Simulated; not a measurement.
## Kick test of a cell of Sc2AlN3

It was reached by relaxing an invented guess, and it needn't be the stable form of this composition.

The calculation used DFT PBE, scalar-relativistic, plane waves, PAW. Cutoff 420 eV; k points 12×12×6 on the computed 6-atom cell (Γ-centred); Gaussian smearing, width 0.02 eV; no spin polarisation.

The cell below (6 atoms, space group P-3m1 (No. 164)) is relaxed within its symmetry.

```cif
data_structure
_symmetry_space_group_name_H-M 'P 1'
_symmetry_Int_Tables_number 1
_cell_length_a 3.1021
_cell_length_b 3.1021
_cell_length_c 7.5443
_cell_angle_alpha 90.000
_cell_angle_beta 90.000
_cell_angle_gamma 120.000
_cell_volume 62.87
loop_
_atom_site_label
_atom_site_type_symbol
_atom_site_fract_x
_atom_site_fract_y
_atom_site_fract_z
_atom_site_occupancy
Sc1 Sc 0.66667 0.33333 0.82491 1
Sc2 Sc 0.33333 0.66667 0.17509 1
Al1 Al 0.00000 0.00000 0.50000 1
N1 N 0.33333 0.66667 0.65042 1
N2 N 0.66667 0.33333 0.34958 1
N3 N 0.00000 0.00000 0.00000 1
```

For the test a repeat of it with 12 atoms (edges 3.10, 3.10, 15.09 Å) was strained at random (σ = 1.5 % a component), the atoms were moved at random (σ = 0.10 Å), and all was relaxed again on a coarse 6×6×1 mesh (in the run’s order of axes) with 0.10 eV smearing, with no symmetry imposed.

Task: Does it come back?

Result: It returns, within 1 meV/atom of the unmoved cell on that mesh and with the same symmetry when read at 0.1 Å. So it is stable against the distortions that fit this cell and that this random move excites. Modes that don't fit the cell aren't tested.

Wall times, where recorded: PBE single point (12 atoms), 6.6 s; PBE cell relaxation (2 runs, 6 to 12 atoms), 58 s to 2.7 min each. They ran on one thread of AMD EPYC (Zen 3). Launch command: `dft run input.yaml --threads 1 --pin off --max-ram 2560MiB --backend cpu --events-out ev --progress --plain --runs-dir out`. This isn't a like-for-like benchmark. The hosts were shared, so the times are rough. The program was a development build.
